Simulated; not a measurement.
**AlCu: start and end of a relaxation**

The cell of AlCu is invented: ordered superstructure of diamond (R-3m, No. 166) (sublattice all; occupants of the shared sites, in ratio, Al: 2, Cu: 2). Lengths were set from tabulated atomic sizes, so they are only a guess.

start.cif

```cif
data_structure
_symmetry_space_group_name_H-M 'R-3m:H'
_symmetry_Int_Tables_number 166
_cell_length_a 3.7362
_cell_length_b 3.7362
_cell_length_c 18.3037
_cell_angle_alpha 90.000
_cell_angle_beta 90.000
_cell_angle_gamma 120.000
_cell_volume 221.28
loop_
_atom_site_label
_atom_site_type_symbol
_atom_site_symmetry_multiplicity
_atom_site_Wyckoff_symbol
_atom_site_fract_x
_atom_site_fract_y
_atom_site_fract_z
_atom_site_occupancy
Al1 Al 6 c 0.33333 0.66667 0.10417 1
Cu1 Cu 6 c 0.66667 0.33333 0.27083 1
```

Level of theory: DFT PBE, scalar-relativistic, plane waves, PAW. Cutoff 420 eV, Gaussian smearing, Γ-centred meshes. Cell and atoms relax first on a coarse mesh and then on a finer one. In between, the cell is made exact in the group found at 0.06 Å. In metals the finer mesh still leaves noise of several meV/atom or more. The steps can't lower the symmetry of their start. No spin polarisation.

end.cif

```cif
data_structure
_symmetry_space_group_name_H-M 'R-3m:H'
_symmetry_Int_Tables_number 166
_cell_length_a 2.7084
_cell_length_b 2.7084
_cell_length_c 28.1101
_cell_angle_alpha 90.000
_cell_angle_beta 90.000
_cell_angle_gamma 120.000
_cell_volume 178.57
loop_
_atom_site_label
_atom_site_type_symbol
_atom_site_symmetry_multiplicity
_atom_site_Wyckoff_symbol
_atom_site_fract_x
_atom_site_fract_y
_atom_site_fract_z
_atom_site_occupancy
Al1 Al 6 c 0.66667 0.33333 0.78383 1
Cu1 Cu 6 c 0.00000 0.00000 0.95677 1
```

The symmetry stays R-3m (No. 166). The volume per atom shrinks by 19.3 %, from 18.4 to 14.9 Å³. The shortest distance goes from 2.29 Å (Al–Cu, Al–Al and Cu–Cu) to 2.43 Å (Cu–Cu). The ratio c/a of the conventional cell changes by a factor of 2.12. The energy falls by about 0.73 eV/atom (the start's value is from the coarse mesh).

```yaml
Volume_per_atom: 14.88 Å³
Density: 5.05 g/cm³
Energy_over_the_elements: +0.11 eV/atom
Gap_on_the_18×18×18_mesh_of_the_4-atom_cell: 0 eV (a metal)
```

Formation energies are uncorrected and refer to the elements' standard structures at the same level. A positive value: parting into the elements would lower its energy.

The last run used Gaussian smearing of 0.10 eV. A structure relaxed within its symmetry needn't be a true minimum. In all, the 3 runs took 15 min on 1 thread of Arm Neoverse N1 (shared host).
